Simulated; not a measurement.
A relaxed cell of B$_{4}$O$_{3}$ against its rivals

Atoms and cell were relaxed at zero pressure (27.7 % in volume from the start). The relaxed cell:

```xyz
7
Lattice="0.0000 2.3450 0.0000 4.1654 0.0000 0.0000 2.0827 1.1725 -5.9828" Properties=species:S:1:pos:R:3 pbc="T T T"
O     0.0000    0.0000    0.0000
O     4.1654    1.1725   -2.5074
O     2.0827    2.3450   -3.4754
B     2.0827    1.1725   -0.8219
B     4.1654    2.3450   -5.1609
B     4.1654    1.1725   -3.7818
B     2.0827    2.3450   -2.2010
```

Space group Immm (No. 71); conventional cell a = 2.345 Å, b = 4.165 Å, c = 11.966 Å, α = 90.00°, β = 90.00°, γ = 90.00°.

All energies were calculated with an electronic-structure code (r2SCAN; 500 eV; 7×7×7 Γ-centred mesh; fermi-dirac occupations of width 0.100 eV). Spin: none; no U, no spin-orbit coupling.

Where does it lie against the elements?

0.249 eV an atom at 0 K against the elements' lowest computed crystals and the free molecules of gases, with no empirical correction.

Does it lie on the convex hull?

Among the phases that we computed and relaxed alike, the lowest mixture with other formulas is 62 % B$_{2}$O$_{3}$ + 38 % B6O (shares of atoms). The cell lies 2121 meV an atom above it, so it would gain by splitting into them.

The start was: a known structure type with other elements put in, at an estimated volume. An invented cell need not be a known compound.

Caveats: differences under 20 meV an atom lie within the error of meshes and cutoff; the k mesh is coarse if the cell is a metal; the relaxation keeps the start's symmetry, so a distorted cell may lie lower; a metal without spin among anions, where moments or a distortion may lower the energy; no dispersion correction, which matters between weakly bound layers.

The run behind this (7 atoms in its input) took 5.9 min (wall time) on 2 threads (processor not recorded). The command was `dft run input.yaml --threads 2 --pin off --max-ram 2560MiB --backend cpu --events-out ev --progress --plain --runs-dir out`. The program was a development build.
